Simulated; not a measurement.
All-electron DFT: ZnCu3

Cell: model ZnCu3 built from the Cu3Au structure and then distorted, one atom being moved towards a neighbour.

LAPW, all electrons; functional PBE; scalar-relativistic, point nucleus. Sampling: 2×2×2 (half-step shift) mesh with 0.15 eV Fermi–Dirac smearing (a coarse mesh, not converged over the zone). In metals such a mesh can move stress, forces and moments by their own size. Spin-restricted. The cell's electron count is odd, so a run with spin could end lower. Labels count atoms in the order given.

```
Zn Cu
1.0
     3.67127    0.00613    0.03405
     0.00613    3.86142    0.03902
     0.03405    0.03902    3.83558
Zn Cu
1 3
Direct
  0.71608 0.46952 0.70407
  0.61261 0.97306 0.29695
  0.11710 0.46146 0.29332
  0.11462 0.97000 0.79672
```

| atom | Fx (eV/Å) | Fy (eV/Å) | Fz (eV/Å) |
| --- | --- | --- | --- |
| Zn1 | -2.468 | 0.052 | 2.438 |
| Cu2 | 0.061 | -0.022 | -0.561 |
| Cu3 | 1.797 | 0.066 | -2.065 |
| Cu4 | 0.610 | -0.095 | 0.188 |

Stress (GPa; xx, yy, zz, yz, xz, xy; compression positive): -7.76, 9.16, 10.21, 1.02, -6.66, -0.58.

```json
{
 "All-electron free energy E − TS (its zero hangs on the relativistic scheme and nucleus)": "-183974.146 eV",
 "Pressure": "3.87 GPa",
 "Largest force": "3.469 eV/Å"
}
```

Problem. The same cell and mesh under LDA (PW92): what changes?

Solution. Relative to PBE, the pressure goes down by 11.04 GPa to -7.17 GPa, and the forces move by 0.360 eV/Å (r.m.s. over the atoms).

Forces (eV/Å): Zn1 (-2.057, 0.042, 2.046); Cu2 (0.078, 0.000, -0.412); Cu3 (1.543, 0.028, -1.791); Cu4 (0.437, -0.070, 0.157).
